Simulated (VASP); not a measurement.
Runs of VASP 6.6.1 on AlVN (an interface model). The cell holds a interface, 12 atoms: a = 2.912 Å, b = 2.912 Å, c = 26.033 Å, α = 90.00°, β = 90.00°, γ = 90.00°. The cell was built by a generator and needn't be a form met in nature.

```tsv
task	level	cell	k mesh	atoms held fixed (from 0)	mesh quality	gap on the mesh (eV)	largest force (eV/Å)
work function	PBE	as given	4 × 4 × 1	-	coarse	none	1.97
relaxation of the atoms	PBE	atoms relaxed	11 × 11 × 1	[0, 4]	not flagged	none	-
work function	PBE	as given	17 × 17 × 1	-	not flagged	none	1.99
work function	PBE	as given	11 × 11 × 1	-	not flagged	none	1.98
work function	PBE+D3(BJ)	as given	11 × 11 × 1	-	not flagged	none	(a)
```

Alike in all rows: potentials or basis VASP PAW PBE potentials, release 64 (V_sv, N, Al); no spin polarisation; cutoff (eV) 520; smearing methfessel-paxton 0.1 eV.

Problem. Estimate the missing entries.

Solution. (a) 2.15.

Caveats: some runs use coarse meshes; the run has no spin polarisation.

A gap of «none» marks a metal or a gap under the smearing width.

Timing: 5 timed runs behind this took 77 s to 29 min of wall time each (median 3 min), on 4 MPI ranks of AMD EPYC 9R45 (Zen 5). Among them: PBE relaxation, 29 min. Launch command: `mpirun -np 4 vasp_std > vasp.out`. The hosts were shared, so the times are rough.
